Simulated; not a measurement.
Surface calculation: fcc Rh (100), 5 layers

The slab is cut from the fcc crystal, the stable phase, as relaxed on PAW files (13.72 Å³/atom), with 16 Å of vacuum and a dipole correction:

```yaml
crystal:
  lattice:
    - [2.68699, 0.00000, 0.00000]
    - [0.00000, 2.68699, 0.00000]
    - [0.00000, 0.00000, 23.60000]
  atoms:
    - { symbol: Rh, position: [0.00000, 0.00000, 0.33898] }
    - { symbol: Rh, position: [0.50000, 0.50000, 0.41949] }
    - { symbol: Rh, position: [0.00000, 0.00000, 0.50000] }
    - { symbol: Rh, position: [0.50000, 0.50000, 0.58051] }
    - { symbol: Rh, position: [0.00000, 0.00000, 0.66102] }
```

Level of theory: DFT with r²SCAN, scalar-relativistic, in the program; a Γ-centred 15×15×1 k mesh, Fermi–Dirac smearing of 0.05 eV, no spin polarisation. LAPW: all electrons, basis error target 1 meV/atom; PAW: frozen-core files, cutoff 500 eV.

The bulk energy comes from a cell in the slab's orientation on a 15×15×11 mesh. The surface energy is (E(slab) − N·E(bulk))/2A at zero smearing, the mean of both faces; thin slabs carry quantum-size effects.

The PAW files were made under PBE. The cell is 1×1, so reconstructions are forbidden, and in slabs of four or five layers the relaxations can be far larger than at a real surface.

Problem. As cut, the LAPW slab lies 2.457 eV above 5 atoms of bulk. What surface energy is that?

Solution. Over two faces of 7.22 Å² it is 170.2 meV/Å², and times 16.02 J/m² per eV/Å² that gives γ = 2.727 J/m².

```json
{"method": "LAPW", "γ as cut (J/m²)": "2.727", "γ relaxed (J/m²)": "?", "Φ as cut (eV)": "5.09", "Φ relaxed (eV)": "5.11"}
```

Problem. Give the missing entry: row "LAPW", column "γ relaxed (J/m²)".

Solution. 2.654.

Problem. How do the spacings between the planes relax?

Solution. From the bottom face up: d12 -4.7 % of 1.900 Å, d23 +0.7 % of 1.900 Å, d34 +0.7 % of 1.900 Å, d45 -4.7 % of 1.900 Å.

Problem. A field of 0.3 V/Å is applied along the normal, atoms held. What follows?

Solution. LAPW finds an induced dipole of 0.1296 e·Å a cell (PAW 0.1296), that is 10.83 Å for 4πα over the area, against 7.45 Å between the outer atoms.

Problem. What changes if relativity is switched off, at the same positions?

Solution. LAPW then gives: no gap, work function 4.91 eV.

Problem. A 3d core hole is made on one atom of each kind in every 1×1 cell (PAW hole dataset, neutral cell, valence without spin). What does it cost by layer?

Solution. layer 1 308.65 eV, layer 2 309.36 eV, layer 3 309.30 eV. Shifts between layers mean more than the absolute values, and a whole layer of holes screens otherwise than one hole.

Run times: 10 timed runs behind this (inputs of 2 to 5 atoms) needed 4.9 s to 2.7 min of wall time each (median 79 s), on 2 threads of Intel Xeon 6975P-C (Granite Rapids). Launch command: `dft run input.yaml --threads 2 --pin off --max-ram 4096MiB --backend cpu --events-out ev --progress --plain --runs-dir out`. The hosts were shared with other jobs. The program was a development build.
